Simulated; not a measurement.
Below is a relaxed structure of Zr3AlN4. The cell was found from a structure generator's guess, not taken from experiment.

The calculation used an electronic-structure code, DFT PBE, scalar-relativistic, plane waves, PAW. Cutoff 420 eV, Γ-centred mesh, Gaussian smearing, no spin polarisation.

```
Zr Al N
1.0
     3.12003    0.00000    0.00000
    -1.56001    2.70202    0.00000
     0.00000    0.00000   10.86444
Zr Al N
3 1 4
Direct
  0.33333 0.66667 0.74588
  0.33333 0.66667 0.25412
  0.66667 0.33333 0.00000
  0.66667 0.33333 0.50000
  0.00000 0.00000 0.61422
  0.00000 0.00000 0.12724
  0.00000 0.00000 0.87276
  0.00000 0.00000 0.38578
```

Energies over the elements count from the elements' standard structures at the same level (N₂ as a molecule), with no fitted energy shifts.

Task: Find its symmetry and describe it.

Result: P-6m2 (No. 187). Conventional cell: a = 3.120 Å, c = 10.864 Å. Around Zr on a site of symmetry 3m lie 6 N at 2.27–2.30 Å, 9 Zr at 3.12–3.30 Å and 3 Al at 3.22 Å; Zr on a site of symmetry -6m2 has 6 N at 2.27 Å and 12 Zr at 3.12–3.30 Å; Al is surrounded by 6 N at 2.19 Å, 6 Al at 3.12 Å and 6 Zr at 3.22 Å; N on its first site has 3 Al at 2.19 Å, 3 Zr at 2.30 Å and 1 N at 2.48 Å; 1 more site not described.

Task: How far does it lie from the elements in energy?

Result: −1.33 eV/atom.

Task: Is it a metal?

Result: Yes, bands cross the Fermi level on the 12×12×4 mesh.

The last run used a 12×12×4 mesh (in the run's order of axes) for its 8-atom cell and Gaussian smearing of 0.10 eV. Symmetry constrained the relaxation, so the result can be a saddle point. Another cell of Zr3AlN4 relaxed alike, in I4/mmm, lies 110 meV/atom lower, so this cell isn't the stable form at this level.

Wall time of the runs with 8 atoms in the input, where recorded: PBE single point (2 runs), 1.7 to 7 s each; PBE cell relaxation (3 runs), 16 to 66 s each. They ran on one thread of AMD EPYC 9R45 (Zen 5). Launch command: `dft run input.yaml --threads 1 --pin off --max-ram 2560MiB --backend cpu --events-out ev --progress --plain --runs-dir out`. This isn't a like-for-like benchmark. The hosts were shared with other jobs. The program was a development build.
